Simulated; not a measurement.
Energy ranking of Ta3BiO3 structures

Level of theory: DFT PBE, scalar-relativistic, plane waves, PAW. All cells share a 420 eV cutoff and Γ-centred k meshes spaced at most about 0.3 Å⁻¹ (about 0.25 or finer for metals, 2π included). No spin polarisation.

Energies over the elements count from the elements' standard structures at the same level (O₂ as a molecule), with no fitted energy shifts.

All energies are static (0 K, no zero-point motion). The comparison covers the computed candidates alone. Weakly bound directions are ill-defined at this level, which has no dispersion term (P4mm), and this can change margins and order among such cells. Spin–orbit coupling, which can matter for Bi and Ta, is left out.

Invented guesses were relaxed alike, and ends that match in structure were merged. ΔE counts from the first row. Coordination counts O atoms around Bi and Ta (those within 1.25 times the shortest such distance or 1.15 times the sum of covalent radii, 1.27 where that leaves under three; the shortest distance is added where it exceeds 1.18 times the sum of covalent radii; a slash parts the counts of unlike sites). The ends were matched against large subsets of the Crystallography Open Database and the Materials Project, so a missing match doesn't prove that a structure is unreported.

```json
{"#": "1", "reached from": "Zn3SbN3 type (Cm)", "type and space group": "Cm (No. 8)", "atoms": "7", "Å³/atom": "17.5", "coordination": "Ta 3, Bi 12 from 3.3 Å", "ΔE (meV/atom)": "0", "gap on mesh (eV)": "0.00", "in databases": "no match"}
{"#": "2", "reached from": "Si3P3Rh type (P1)", "type and space group": "P1 (No. 1)", "atoms": "7", "Å³/atom": "16.3", "coordination": "Ta 3, Bi 8 from 2.9 Å", "ΔE (meV/atom)": "103", "gap on mesh (eV)": "0.00", "in databases": "no match"}
{"#": "3", "reached from": "random cell", "type and space group": "P4mm (No. 99)", "atoms": "7", "Å³/atom": "19.2", "coordination": "Ta 1/4 from 2.9 Å/5, Bi 4 from 3.8 Å", "ΔE (meV/atom)": "239", "gap on mesh (eV)": "0.00", "in databases": "no match"}
```

The lowest: Space group Cm (No. 8), monoclinic, a = 7.981 Å, b = 6.294 Å, c = 5.727 Å, β = 121.4°. Ta on a site of symmetry m has 1 O at 1.97 Å, 2 O at 2.13 Å, 2 Ta at 2.86 Å, 2 Ta at 3.05 Å, 1 Bi at 3.13 Å and 2 Bi at 3.42 Å; Ta on a site of symmetry 1 has 3 O at 1.97–2.08 Å, 2 Ta at 2.86–2.87 Å, 1 Bi at 2.87 Å, 1 Ta at 3.05 Å and 1 Bi at 3.05 Å; around Bi lie 2 Ta at 2.87 Å, 3 Ta at 3.05–3.13 Å, 7 O at 3.27–3.56 Å and 2 Ta at 3.42 Å; O on a site of symmetry 1 has 3 Ta at 1.97–2.13 Å, 2 O at 2.80–2.82 Å, 1 O at 3.03 Å, 2 Bi at 3.27–3.44 Å and 1 Ta at 3.46 Å; around O on a site of symmetry m lie 3 Ta at 1.97–2.08 Å. Its energy over the elements is −1.36 eV/atom. It lies below the elements, which doesn't yet make it stable against other compounds or structures. An observed structure of this formula, if there is one, may be missing.

```cif
data_structure
_symmetry_space_group_name_H-M 'Cm'
_symmetry_Int_Tables_number 8
_cell_length_a 7.9810
_cell_length_b 6.2943
_cell_length_c 5.7271
_cell_angle_alpha 90.000
_cell_angle_beta 121.371
_cell_angle_gamma 90.000
_cell_volume 245.64
loop_
_atom_site_label
_atom_site_type_symbol
_atom_site_symmetry_multiplicity
_atom_site_Wyckoff_symbol
_atom_site_fract_x
_atom_site_fract_y
_atom_site_fract_z
_atom_site_occupancy
Ta1 Ta 2 a 0.14775 0.50000 0.12882 1
Ta2 Ta 4 b 0.97954 0.27233 0.43236 1
Bi1 Bi 2 a 0.70416 0.50000 0.94665 1
O1 O 4 b 0.23174 0.72438 0.44884 1
O2 O 2 a 0.05138 0.50000 0.73423 1
```

The second: Space group P1 (No. 1), triclinic, a = 5.101 Å, b = 5.156 Å, c = 5.388 Å, α = 63.1°, β = 70.1°, γ = 67.6°. Ta on its first site has 3 O at 2.08–2.12 Å, 1 Ta at 2.83 Å, 3 Ta at 3.04–3.07 Å and 3 Bi at 3.05–3.20 Å; Ta on its second site has 3 O at 1.98–2.01 Å, 3 Ta at 2.83–3.06 Å, 1 Bi at 2.91 Å, 1 O at 3.18 Å, 1 Bi at 3.23 Å and 1 Ta at 3.25 Å; Bi has 8 Ta at 2.91–3.31 Å and 8 O at 2.92–3.33 Å; O on its first site is surrounded by 3 Ta at 2.01–2.08 Å, 2 O at 2.57–2.64 Å, 1 Bi at 2.92 Å, 1 Bi at 3.10 Å and 1 Bi at 3.33 Å; 3 more sites not described. Counting O atoms around Bi and Ta, the first has Ta 3, Bi 12 from 3.3 Å and the second has Ta 3, Bi 8 from 2.9 Å. Cells relaxed within their symmetry can be saddle points.

```
Ta Bi O
1.0
     5.10098    0.00000    0.00000
     1.96330    4.76708    0.00000
     1.83244    1.87786    4.70646
Ta Bi O
3 1 3
Direct
  0.55940 0.15766 0.56370
  0.50731 0.81295 0.15258
  0.28670 0.63559 0.83561
  0.94214 0.56232 0.49618
  0.32138 0.98474 0.45976
  0.84524 0.91076 0.84852
  0.55224 0.42158 0.12925
```

Some structure types and database cells were kept out of the candidates from the start, so a known form may be missing.
